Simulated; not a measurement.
# Ga started on a Si site next to a N vacancy in β-Si3N4, 41 atoms, charge −1 (first site at 0.232, 0.406, 0.417 in fractions of the cell)

All numbers come from an electronic-structure code (PAW, plane waves, no spin–orbit coupling) at the single k point (¼, ¼, ¼) without its symmetry partners. The atoms were relaxed with PBEsol in a fixed cell; other functionals are single points on those atoms unless said otherwise. The valence top and gap of the host come from its small cell on a dense mesh, with the band extrema sought between the mesh points, lined up by the mean potential, PBEsol gap 4.19 eV, HSE06 gap 5.76 eV. The charge correction uses an assumed dielectric constant of 8.

Cell: a = 7.625 Å, b = 7.625 Å, c = 8.731 Å, α = 90.00°, β = 90.00°, γ = 120.00°.

Nearest atoms after relaxation, from the placed atom (for vacancies from the middle of the vacant sites): N at 1.95 Å, N at 1.95 Å, N at 2.00 Å, Si at 2.57 Å, Si at 2.65 Å, Si at 2.94 Å, Si at 2.94 Å, N at 2.99 Å.

Chemical potentials μ are those of reference phases of the elements at zero temperature by the same functional (the usual solids, diamond for C, grey Sn, and the molecules H2, N2, O2, F2, Cl2, Br2 and S8).

```tsv
functional	E(defect) − E(host) − Σ nμ + q·E_VBM (eV)	monopole (eV)	alignment (eV)	formation energy at E_F = VBM (eV)	moment (μB)	wall time, shared host
PBEsol	7.68	0.33	0.04	8.05	1.0	27 s on NVIDIA H100 (relaxation)
HSE06	8.66	0.33	0.05	9.04	1.0	37 s on NVIDIA H100
```

HSE06 one-electron levels near the gap (the ten most localised at most), from the host's valence top, not corrected for the charge's images:

| level (eV) | spin | filling | atoms sharing it | element of the atom with most weight |
| --- | --- | --- | --- | --- |
| -0.23 | down | 1.00 | 15.6 | spread |
| 2.29 | up | 1.00 | 7.3 | Si |
| 4.12 | down | 0.00 | 7.6 | Si |
| 5.35 | up | 0.00 | 10.7 | Ga |
| 5.54 | down | 0.00 | 11.4 | Ga |
| 5.76 | up | 0.00 | 14.4 | spread |
| 6.03 | down | 0.00 | 17.7 | spread |

All elements are taken at their own reference at once; growth conditions shift these energies, within the limits that competing phases set.

One k point and a cell of this size can leave errors of several tenths of an eV in such numbers.

The added electron is trapped at the defect rather than entering the conduction band: the occupied spin-up level at 2.29 eV lies mid-gap, and its probable spin-down partner at 4.12 eV is empty. Both carry their largest weight on Si, which suggests a vacancy state built from Si dangling bonds, split by exchange and spread over several atoms. Electron counting explains the moment. Ga brings one valence electron fewer than Si, which leaves an even count in the neutral complex, so the extra electron must be unpaired. Ga keeps ordinary bonds to N, while the Si atoms at 2.57 and 2.65 Å are too far away for full Ga–Si bonds and indicate at most weak bonding across the vacancy.

The negative state becomes cheaper as the Fermi level rises; its higher cost in HSE06 at the valence top probably reflects, in part, the deeper band edge from which the electron is taken. Without other charge states or the separated defects, neither a charge transition level nor a binding energy between Ga and the vacancy follows.
